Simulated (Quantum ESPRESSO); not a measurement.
This Quantum ESPRESSO 7.5 run on Al2P needs a look.

Contents of run.py:

```python
import numpy as np
from ase.calculators.espresso import Espresso, EspressoProfile
from ase.io import read

atoms = read('POSCAR')

input_data = {
    'control': {'calculation': 'scf', 'prefix': 'pwscf', 'outdir': './tmp', 'tprnfor': True, 'tstress': True, 'disk_io': 'low', 'nstep': 30},
    'system': {'ecutwfc': 48.0, 'nbnd': 11, 'input_dft': 'pbe', 'occupations': 'smearing', 'smearing': 'mp', 'degauss': 0.01469973},
    'electrons': {'conv_thr': 6e-10, 'electron_maxstep': 80, 'mixing_beta': 0.5},
}
pseudopotentials = {'P': 'P.upf', 'Al': 'Al.upf'}
profile = EspressoProfile(command='pw.x', pseudo_dir='pseudo')
dft = Espresso(profile=profile, input_data=input_data, pseudopotentials=pseudopotentials, kpts=(1, 1, 1), koffset=(0, 0, 0))
atoms.calc = dft

from ase.optimize import BFGS
from ase.filters import FrechetCellFilter
done = BFGS(FrechetCellFilter(atoms), trajectory='opt.traj').run(fmax=0.02, steps=30)
print('converged', done)
print('cell (A)', np.round(atoms.cell.cellpar(), 5))
print(f'energy {atoms.get_potential_energy():.8f} eV')
print('forces (eV/A)')
print(np.round(atoms.get_forces(), 6))
print('stress (eV/A^3, Voigt)')
print(np.round(atoms.get_stress(), 8))
print(f'Fermi level {dft.get_fermi_level():.4f} eV')
```

The input POSCAR:

```
Al2P
1.0
    2.5210420800     -1.6957682000      0.0000000000
    2.5210420800      1.6957682000      0.0000000000
   -0.4832600200      0.0000000000      5.0188744900
Al P
2 1
Direct
    0.7500000000      0.7500000000      0.7500000000
    0.2500000000      0.2500000000      0.2500000000
    0.5000000000      0.5000000000      0.0000000000
```

Potentials or basis: PseudoDojo 0.4.1 SR LDA stringent.

The run is started by

```console
$ OMP_NUM_THREADS=1 python run.py
```

Output:

```text
Step          Energy          fmax
BFGS:    0     -305.771677        9.873368
BFGS:    1     -308.945732        7.217802
BFGS:    2     -310.753657        5.309916
BFGS:    3     -311.988635        4.742635
BFGS:    4     -312.874945        2.748391
BFGS:    5     -313.419118        2.392210
BFGS:    6     -313.759298        2.209858
BFGS:    7     -314.028567        1.571585
BFGS:    8     -314.136438        1.321587
BFGS:    9     -314.393884        1.168171
BFGS:   10     -314.490172        1.176796
BFGS:   11     -314.537391        0.958945
BFGS:   12     -314.577522        0.691879
BFGS:   13     -314.616372        0.651419
BFGS:   14     -314.657695        0.862749
BFGS:   15     -314.731213        1.143172
BFGS:   16     -314.802934        1.188908
BFGS:   17     -314.931614        1.354352
BFGS:   18     -315.075061        0.943855
BFGS:   19     -315.133275        0.502675
BFGS:   20     -315.143578        0.445914
BFGS:   21     -315.151512        0.341177
BFGS:   22     -315.165158        0.401137
BFGS:   23     -315.193501        0.446931
BFGS:   24     -315.203116        0.247841
BFGS:   25     -315.205552        0.106625
BFGS:   26     -315.206102        0.084697
BFGS:   27     -315.206822        0.054232
BFGS:   28     -315.207629        0.043130
BFGS:   29     -315.208120        0.033789
BFGS:   30     -315.208232        0.009738
converged True
cell (A) [ 3.53772  3.53772  5.39764 90.01843 90.01843 90.02412]
energy -315.20823231 eV
forces (eV/A)
[[-0.00035  -0.        0.001749]
 [ 0.00035   0.       -0.001749]
 [ 0.        0.        0.      ]]
stress (eV/A^3, Voigt)
[-2.4607e-04  4.3245e-04 -2.3413e-04 -0.0000e+00 -7.3450e-05  0.0000e+00]
Fermi level 4.5076 eV
```

espresso.pwo:

```text
[... 212 lines left out ...]
```

**Question.** What happened, and what is wrong with the input?

**Answer.** The run converged. The input holds a flaw that was put in on purpose: one k point for a small cell (k = 1 × 1 × 1). The program doesn't stop on it, so the numbers can't be trusted though the run ends normally.

The PBE cell relaxation behind this (3 atoms in its input) needed 36 s of wall time on one thread of Intel Xeon Platinum 8488C (Sapphire Rapids). The host was shared with other jobs.
